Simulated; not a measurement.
**Bands of MoSe₂**

```
CELL_PARAMETERS angstrom
3.32041 0.00000 0.00000
-1.66020 2.87556 0.00000
0.00000 0.00000 8.10711
ATOMIC_POSITIONS crystal
Mo 0.00000 0.00000 0.00000
Se 0.33333 0.66667 0.20584
Se 0.33333 0.66667 0.79416
```

Atom numbers follow the list: Mo1, Se2, Se3.

The conventional cell has a = 3.320 Å, b = 3.320 Å, c = 8.107 Å, α = 90.00°, β = 90.00°, γ = 120.00°. Mo (atom 1) is surrounded by 6 Se at 2.54 Å. Se (atom 2) has 3 Mo at 2.54 Å as nearest neighbours.

The cell was built from the MoS2 1H type and relaxed in the same program, and has space group P-6m2; it needn't be a known or the stable phase.

These are results of DFT, r2SCAN, all-electron LAPW, scalar-relativistic, not measurements.

The runs use a Γ-centred 11×11×5 k mesh, Fermi–Dirac smearing of 0.05 eV, basis error target 0.5 meV/atom, no spin polarisation.

Points in fractions of the reciprocal vectors of this cell: Γ (0, 0, 0), M (0.5, 0, 0), K (0.333, 0.333, 0), A (0, 0, 0.5), L (0.5, 0, 0.5), H (0.333, 0.333, 0.5). The path joins them by straight lines in the order Γ–M–K–Γ–A–L–H–A–L; legs that retrace an earlier one aren't tabulated. Energies are in eV from the top of the valence band.

(1) Metal or insulator at this level of theory?

(2) Tabulate bands 36 to 43, counted from the lowest band of the run, along the path.

## Answers

(1) An insulator or semiconductor: gap 1.53 eV.

(2) 
```
k (1/Å)  point  band 36  band 37  band 38  band 39  band 40  band 41  band 42  band 43
   0.00      Γ    -2.26    -1.70    -1.25    -1.25    -0.39     2.96     2.96     3.17
   0.22           -2.23    -2.13    -1.48    -0.97    -0.41     2.60     2.68     2.97
   0.44           -3.02    -1.96    -1.76    -1.10    -0.63     1.93     2.53     2.64
   0.66           -3.87    -2.45    -1.55    -1.29    -0.98     1.87     2.15     3.16
   0.87           -4.01    -2.79    -1.84    -0.94    -0.93     1.99     2.17     3.71
   1.09      M    -4.01    -2.91    -1.94    -0.80    -0.76     1.97     2.38     3.92
   1.22           -3.99    -2.96    -1.93    -1.30    -0.50     1.98     2.41     3.90
   1.34           -3.94    -3.06    -2.01    -1.93    -0.35     1.94     2.54     3.50
   1.47           -3.88    -3.11    -2.79    -2.00    -0.23     1.80     2.78     3.11
   1.60           -3.89    -3.44    -3.08    -2.12    -0.09     1.62     2.89     3.02
   1.72      K    -4.08    -3.61    -3.04    -2.20    -0.01     1.53     2.83     3.13
   1.98           -3.71    -3.20    -3.16    -1.86    -0.34     1.83     2.64     2.91
   2.23           -3.89    -3.21    -2.17    -1.27    -0.70     1.68     2.27     2.76
   2.48           -3.09    -2.57    -1.76    -0.89    -0.70     1.78     2.36     2.46
   2.73           -2.33    -2.09    -1.60    -0.90    -0.43     2.47     2.60     2.89
   2.98      Γ    -2.26    -1.70    -1.25    -1.25    -0.39     2.96     2.96     3.17
   3.06           -2.26    -1.75    -1.25    -1.25    -0.35     2.96     2.96     3.17
   3.14           -2.26    -1.88    -1.25    -1.25    -0.27     2.96     2.96     3.18
   3.22           -2.26    -2.02    -1.25    -1.25    -0.19     2.95     2.95     3.18
   3.29           -2.26    -2.13    -1.25    -1.25    -0.13     2.95     2.95     3.18
   3.37      A    -2.26    -2.17    -1.25    -1.25    -0.11     2.95     2.95     3.18
   3.59           -2.49    -2.12    -1.48    -1.15    -0.19     2.62     2.74     2.98
   3.81           -3.14    -1.97    -1.76    -1.33    -0.53     2.19     2.45     2.54
   4.03           -3.93    -2.46    -1.75    -1.29    -0.94     2.11     2.16     2.87
   4.25           -3.93    -2.79    -2.01    -0.92    -0.88     1.99     2.29     3.42
   4.46      L    -3.94    -2.91    -2.09    -0.79    -0.68     1.97     2.43     3.65
   4.59           -3.92    -2.97    -2.07    -1.26    -0.45     2.00     2.46     3.72
   4.72           -3.86    -3.09    -2.07    -1.98    -0.32     1.97     2.61     3.42
   4.84           -3.81    -3.14    -2.76    -2.13    -0.21     1.82     2.88     3.01
   4.97           -3.85    -3.38    -3.11    -2.25    -0.08     1.63     2.77     3.15
   5.10      H    -4.07    -3.52    -3.07    -2.32     0.00     1.53     2.70     3.27
   5.35           -3.63    -3.25    -3.14    -1.97    -0.32     1.89     2.75     2.78
   5.60           -3.81    -3.29    -2.16    -1.40    -0.68     1.89     2.31     2.57
   5.85           -3.20    -2.60    -1.75    -1.07    -0.64     2.02     2.29     2.42
   6.10           -2.57    -2.08    -1.60    -1.10    -0.22     2.53     2.64     2.91
   6.36      A    -2.26    -2.17    -1.25    -1.25    -0.11     2.95     2.95     3.18
```

Timing: the run behind this (3 atoms in its input) took 4.1 min on one thread of Arm Neoverse N1, with a peak memory of 0.69 GiB. The command was `dft run input.yaml --threads 1 --pin off --max-ram 3072MiB --backend cpu --events-out ev --progress --plain --runs-dir out`. The host was shared, and the program was a development build.
